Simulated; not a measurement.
The elements of this relaxed trial crystal are hidden behind letters.

```
lattice vectors (Å)
   4.1057    0.0000    0.0000
   0.0000    4.1057    0.0000
   0.0000    0.0000    6.4309
fractional positions
X 0.5000 0.5000 0.5000
Z 0.5000 0.0000 0.0000
Z 0.0000 0.5000 0.0000
Q 0.5000 0.5000 0.0000
Q 0.0000 0.5000 0.7222
Q 0.5000 0.0000 0.2778
Q 0.0000 0.5000 0.2778
Q 0.5000 0.0000 0.7222
```

Level of theory: DFT PBE, scalar-relativistic, plane waves, PAW. Settings of the last relaxation (8-atom cell): 420 eV, 8×8×6 k points, Gaussian smearing of 0.10 eV, collinear spin.

| Quantity | Value |
| --- | --- |
| Space group | P4/mmm (No. 123) |
| Conventional cell | a = 4.106 Å, c = 6.431 Å |
| Volume per atom | 13.55 Å³ |
| Density | 4.94 g/cm³ |
| Energy over the elements | −1.17 eV/atom |
| Gap on the 8×8×6 mesh of the 8-atom cell | 0 eV (a metal) |
| Net moment per atom | 0.20 μB |

Energies are uncorrected and count from the elements' standard states at the same level.

Q: X is an s-block element of period 4, Z is a d-block element of period 5 and Q is a p-block element of period 2. Which elements are they?

A: X = Ca, Z = Ru, Q = O, so the formula is CaRu2O5. Density times volume gives a mean mass of 4.94 × 13.55/1.6605 = 40.3 u per atom, and this set has 40.3 u. Around Ca lie 8 O at 2.50 Å; Ru is surrounded by 2 O at 1.79 Å and 2 O at 2.05 Å; around O on a site of symmetry 4/mmm lie 4 Ru at 2.05 Å; 1 more site not described. Other sets within the hints have nearly the same mass, so mass alone doesn't settle it; this one was computed.

Another magnetic order may lie lower. A later test with randomly moved atoms came back to the same energy, though modes that don't fit the test's cell weren't probed.

Time and hardware: of two of the runs behind this (PBE cell relaxation; inputs of 8 atoms), the shorter needed 71 s of wall time and the longer 3.6 min, on one thread of Intel Xeon Platinum 8488C (Sapphire Rapids). Launch command: `dft run input.yaml --threads 1 --pin off --max-ram 2560MiB --backend cpu --events-out ev --progress --plain --runs-dir out`. The hosts were shared with other jobs. The program was a development build.
